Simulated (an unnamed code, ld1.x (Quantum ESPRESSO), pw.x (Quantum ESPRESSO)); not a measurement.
**Equation-of-state test of one ultrasoft potential (Pb)**

```
Element                 : Pb
Generator               : ld1.x (Quantum ESPRESSO) 7.5
Type                    : ultrasoft
Functional              : PBE
Relativity              : scalar-relativistic
Frozen core             : [Xe] 4f14 5d10
Valence charge          : 4
Reference configuration : 6s2 6p2
Partial waves           : 6s (bound): rcut 1.70, rcutus 2.25 bohr; 6s channel at -0.25 Ry: rcut 1.70, rcutus 2.25 bohr; 6p (bound): rcut 2.35, rcutus 2.85 bohr; 6p channel at 2.1 Ry: rcut 2.35, rcutus 2.85 bohr
Local potential         : all-electron potential smoothed inside 2.25 bohr (lloc = -2)
Core correction         : Bessel-smoothed model core inside 1.10 bohr
Augmentation charge     : PSQ, radius 1.95 bohr
```

Crystal test: fcc Pb in pw.x 7.5, no spin, 11³ k-points, Fermi–Dirac smearing 0.01 Ry, cutoffs 40/320 Ry. The reference is all-electron LAPW (unnamed code) with the same functional, mesh and smearing; V0 and B0 come from Birch–Murnaghan fits to the pressures at five volumes. Errors are pseudo minus all-electron; Δ is the rms difference of the E(V) curves that follow from these fits, minima aligned, over ±6 % about the mean V0. Mesh and smearing are coarse, so the numbers serve the comparison and aren't converged zero-temperature values; the lattice is a test structure that the element need not adopt.

```csv
V (Å³/atom),P all-electron (GPa),P pseudo (GPa)
30.422,2.19,-12.83
31.222,0.99,-12.60
32.023,-0.05,-12.37
32.824,-0.95,-12.15
33.624,-1.73,-11.94
```

All-electron: a0 = 5.039 Å (V0 = 31.98 Å³/atom), B0 = 38.9 GPa.

Pseudopotential: mean pressure error (GPa): -12.47. The pressure does not cross zero within the volumes sampled, so no fit is given. This is a poor potential for the solid. The pseudo pressure rises with volume over the whole range, a mechanical instability.

Q: At the middle volume, how do free energy and pressure move when the wave cutoff is lowered (ecutrho held at 320 Ry)?

A:

```tsv
cutoff (Ry)	shift of F (meV/atom)	shift of P (GPa)
18	+1.4	-0.00
24	+0.8	-0.01
32	+0.1	+0.00
```

Input at the middle volume:

```
&control
  calculation='scf', prefix='x', pseudo_dir='./', outdir='./tmp', tstress=.true., disk_io='none'
/
&system
  ibrav=0, nat=1, ntyp=1, ecutwfc=40, ecutrho=320, nbnd=9,
  occupations='smearing', smearing='fd', degauss=0.01
/
&electrons
  conv_thr=1e-09, mixing_beta=0.4, electron_maxstep=70
/
ATOMIC_SPECIES
Pb 1.0 Pb.UPF
CELL_PARAMETERS angstrom
  0.00000000 2.52044567 2.52044567
  2.52044567 0.00000000 2.52044567
  2.52044567 2.52044567 0.00000000
ATOMIC_POSITIONS crystal
Pb 0.0000 0.0000 0.0000
K_POINTS automatic
11 11 11 0 0 0
```

```bash
pw.x < Pb.scf.in > Pb.scf.out
```

Lines of the output:

```
Message from routine setup:
     using ibrav=0 with symmetry is DISCOURAGED, use correct ibrav instead
     lattice parameter (alat)  =       6.7358  a.u.
     unit-cell volume          =     216.1019 (a.u.)^3
     number of electrons       =         4.00
     number of Kohn-Sham states=            9
     kinetic-energy cutoff     =      40.0000  Ry
     charge density cutoff     =     320.0000  Ry
     scf convergence threshold =      1.0E-09
     Exchange-correlation= PBE
     number of k points=    56  Fermi-Dirac smearing, width (Ry)=  0.0100
     iteration #  1     ecut=    40.00 Ry     beta= 0.40
     total energy              =     -67.22783010 Ry
     estimated scf accuracy    <       0.00276538 Ry
     iteration #  2     ecut=    40.00 Ry     beta= 0.40
     total energy              =     -67.22757141 Ry
     estimated scf accuracy    <       0.00080582 Ry
     iteration #  3     ecut=    40.00 Ry     beta= 0.40
     total energy              =     -67.22763454 Ry
     estimated scf accuracy    <       0.00000375 Ry
     iteration #  4     ecut=    40.00 Ry     beta= 0.40
     total energy              =     -67.22763525 Ry
     estimated scf accuracy    <       0.00000008 Ry
     iteration #  5     ecut=    40.00 Ry     beta= 0.40
     total energy              =     -67.22763525 Ry
     estimated scf accuracy    <          3.8E-09 Ry
     iteration #  6     ecut=    40.00 Ry     beta= 0.40
     the Fermi energy is     4.5490 ev
!    total energy              =     -67.22763525 Ry
     estimated scf accuracy    <          1.3E-10 Ry
     smearing contrib. (-TS)   =      -0.00290129 Ry
     The total energy is F=E-TS. E is the sum of the following terms:
     one-electron contribution =       3.26988920 Ry
     hartree contribution      =       0.09725788 Ry
     xc contribution           =     -62.89100637 Ry
     ewald contribution        =      -7.70087466 Ry
     convergence has been achieved in   6 iterations
          total   stress  (Ry/bohr**3)                   (kbar)     P=     -123.73
     Message from routine punch:
     Nothing written, as per user request (disk_io='none')
```

The run at the middle volume (56 k-points, 6 iterations) took about 4.8 s on one core of a shared host (Neoverse-V2, 96 threads, 742 GiB, load 40).
